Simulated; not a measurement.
Relaxation: LaMg2

The command:

```bash
dft run input.yaml --threads 2 --pin off --max-ram 2560MiB --backend cpu --events-out ev --progress --plain --runs-dir out
```

The input file (plane waves):

```yaml
crystal:
  lattice:
    - [0.0, 4.404293, 4.404293]
    - [4.404293, 0.0, 4.404293]
    - [4.404293, 4.404293, 0.0]
  atoms:
    - { symbol: La, position: [0.0, 0.0, 0.0] }
    - { symbol: La, position: [0.25, 0.25, 0.25] }
    - { symbol: Mg, position: [0.625, 0.625, 0.625] }
    - { symbol: Mg, position: [0.125, 0.625, 0.625] }
    - { symbol: Mg, position: [0.625, 0.625, 0.125] }
    - { symbol: Mg, position: [0.625, 0.125, 0.625] }
  symmetry: { tolerance: 0.0003 }
kpoints:
  mp_grid: { grid: [6, 6, 6], shift: [0, 0, 0] }
magnetization:
  spin_polarized: false
scf:
  occupations: { method: gaussian, width: 0.0211 }
  lower_state_search: "off"
hamiltonian:
  pseudopotentials: { kind: paw }
  xc: pbe
basis:
  ecutwfc: 420
  fft_grid_basis: typed
relax:
  max_steps: 80
  cell: { p_target: 0.0 }
  f_tol: 0.03
output:
  forces: true
  stress: true
  eigenvalues: true
  bader: true
  populations: true
  elf: true
  write_potential: true
  volumetric_format: npy
  dos:
    e_range: [-12, 8]
    de: 0.05
    projected: { site_lists: { La: [La], Mg: [Mg] } }
  write_density: true
checkpoint:
  read: saved_state
```

Origin of the cell: a known structure type with other elements, at an estimated volume, so it need not be a known compound.

The saved state is a converged single point of the same cell.

Steps («new basis» is an SCF on plane waves selected anew at the same cell):

```
step  ΔF (meV/atom)  max force component (eV/Å)  P (GPa)  volume (Å³)  SCF iterations   step was
   1            0.0                       0.000    -0.26       170.87               5   accepted
   2           -0.2                       0.000    -0.02       169.74               4   accepted
   3           -0.2                       0.000    -0.02       169.74               4  new basis
```

Step 1, with forces in eV/Å:

```xyz
6
Lattice="0.000 4.404 4.404 4.404 0.000 4.404 4.404 4.404 0.000" Properties=species:S:1:pos:R:3:forces:R:3 pbc="T T T" step=1
La    0.000    0.000    0.000    0.000    0.000    0.000
La    2.202    2.202    2.202    0.000    0.000    0.000
Mg    5.505    5.505    5.505    0.000    0.000    0.000
Mg    5.505    3.303    3.303    0.000    0.000    0.000
Mg    3.303    3.303    5.505    0.000    0.000    0.000
Mg    3.303    5.505    3.303    0.000    0.000    0.000
```

Step 3, with forces in eV/Å:

```xyz
6
Lattice="0.000 4.395 4.395 4.395 0.000 4.395 4.395 4.395 0.000" Properties=species:S:1:pos:R:3:forces:R:3 pbc="T T T" step=3
La    0.000    0.000    0.000    0.000    0.000    0.000
La    2.197    2.197    2.197    0.000    0.000    0.000
Mg    5.493    5.493    5.493    0.000    0.000    0.000
Mg    5.493    3.296    3.296    0.000    0.000    0.000
Mg    3.296    3.296    5.493    0.000    0.000    0.000
Mg    3.296    5.493    3.296    0.000    0.000    0.000
```

```
Free energy lowered by                                                                 : 0.2 meV/atom
Volume change                                                                          : -0.66 %
Final pressure                                                                         : -0.02 GPa
Relaxation steps listed                                                                : 3
Formation energy (elements under the same functional, gases as molecules, uncorrected) : -0.129 eV/atom
```

Caveats: no spin-orbit coupling, though heavy elements are present; the relaxation held the start's symmetry, so the end may be a saddle point.

The run took 36 s on 2 threads of Arm Neoverse N1, with other jobs on the host, peak memory 0.55 GiB, from a saved density.
